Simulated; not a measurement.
Method: DFT PBE, scalar-relativistic, plane waves, PAW. Settings: cutoff 420 eV, Γ-centred meshes spaced at most about 0.3 Å⁻¹ (2π included), Gaussian smearing. No spin polarisation in the final relaxations.

Temperature and zero-point effects are left out.

Compare these two cells of MgZn5S6, each relaxed at this level.

A.

Space group P-3m1 (No. 164). a = 3.627 Å, b = 3.627 Å, c = 17.736 Å, α = 90.00°, β = 90.00°, γ = 120.00°
```csv
atom,site,symmetry,x,y,z
Mg,1a,-3m.,0.0000,0.0000,0.0000
Zn,2d,3m.,0.6667,0.3333,0.6656
Zn,1b,-3m.,0.0000,0.0000,0.5000
Zn,2d,3m.,0.6667,0.3333,0.1686
S,2d,3m.,0.3333,0.6667,0.5828
S,2c,3m.,0.0000,0.0000,0.2515
S,2d,3m.,0.3333,0.6667,0.0868
```

B.

Space group P31m (No. 157). a = 6.719 Å, b = 6.719 Å, c = 6.341 Å, α = 90.00°, β = 90.00°, γ = 120.00°
```tsv
atom	site	symmetry	x	y	z
Mg	1a	3.m	0.0000	0.0000	0.5039
Zn	3c	..m	0.3368	0.3368	0.0052
Zn	2b	3..	0.6667	0.3333	0.5048
S	3c	..m	0.3443	0.3443	0.3773
S	2b	3..	0.6667	0.3333	0.8782
S	1a	3.m	0.0000	0.0000	0.8927
```

Question: Which is lower in energy, and by how much?

Answer: B is lower, by 264 meV/atom. A has Mg and Zn ordered on rock salt sites, space group P-3m1 (No. 164), 16.8 Å³/atom and a gap of 0.05 eV on its mesh; B has Mg and Zn ordered on wurtzite sites, space group P31m (No. 157), 20.7 Å³/atom and a gap of 2.25 eV. Counting S atoms around Mg and Zn (those within 1.25 times the shortest such distance or 1.15 times the sum of covalent radii, 1.27 where that leaves under three), A has Mg 6, Zn 6 and B has Mg 4, Zn 4. The lower one is the more open, so pressure narrows the difference. In A, Mg is surrounded by 6 S at 2.60 Å; around Zn on a site of symmetry 3m lie 6 S at 2.56 Å; S on its first site has 6 Zn at 2.56 Å; 4 more sites not described. In B, Mg is surrounded by 4 S at 2.45–2.47 Å; Zn on a site of symmetry m is surrounded by 4 S at 2.36–2.37 Å; S on a site of symmetry m has 3 Zn at 2.35–2.36 Å and 1 Mg at 2.45 Å; 3 more sites not described. Both come from invented guesses.

Kohn–Sham gaps at this level usually fall short of measured ones. With atoms moved at random, P31m came back. Other cells relaxed within their symmetry can be saddle points.

The preference for B follows mainly from zinc, which makes up most of the cations. Its filled 3d shell gives no ligand-field reward for octahedral sites, while its 4s and 4p orbitals form strong, partly covalent bonds to sulfur in a tetrahedral arrangement. Six-coordination stretches the described Zn–S contacts from 2.36–2.37 Å to 2.56 Å, and the extra neighbours evidently do not repay the weaker individual bonds. Magnesium, whose own sulfide favours rock salt, probably pulls the other way, but it is outnumbered. A is nevertheless denser despite its longer bonds because its packing is more efficient, in line with the known transformation of ZnS to rock salt under compression.

The much smaller gap of A probably reflects broader bands in the denser lattice, together with S 3p–Zn 3d repulsion that raises the valence band away from the zone centre. The energy difference supports tetrahedral over octahedral coordination at this composition, but doesn't settle wurtzite against zinc-blende stacking, or mixing against separation into MgS and ZnS.

Run times: of two of the runs behind this (PBE cell relaxation; inputs of 12 atoms), the shorter took 3.6 min of wall time and the longer 4.8 min, on one thread of Intel Xeon at 2.5 GHz (Skylake/Cascade Lake). Launch command: `dft run input.yaml --threads 1 --pin off --max-ram 2560MiB --backend cpu --events-out ev --progress --plain --runs-dir out`. The hosts were shared, so the times are rough. The program was a development build.
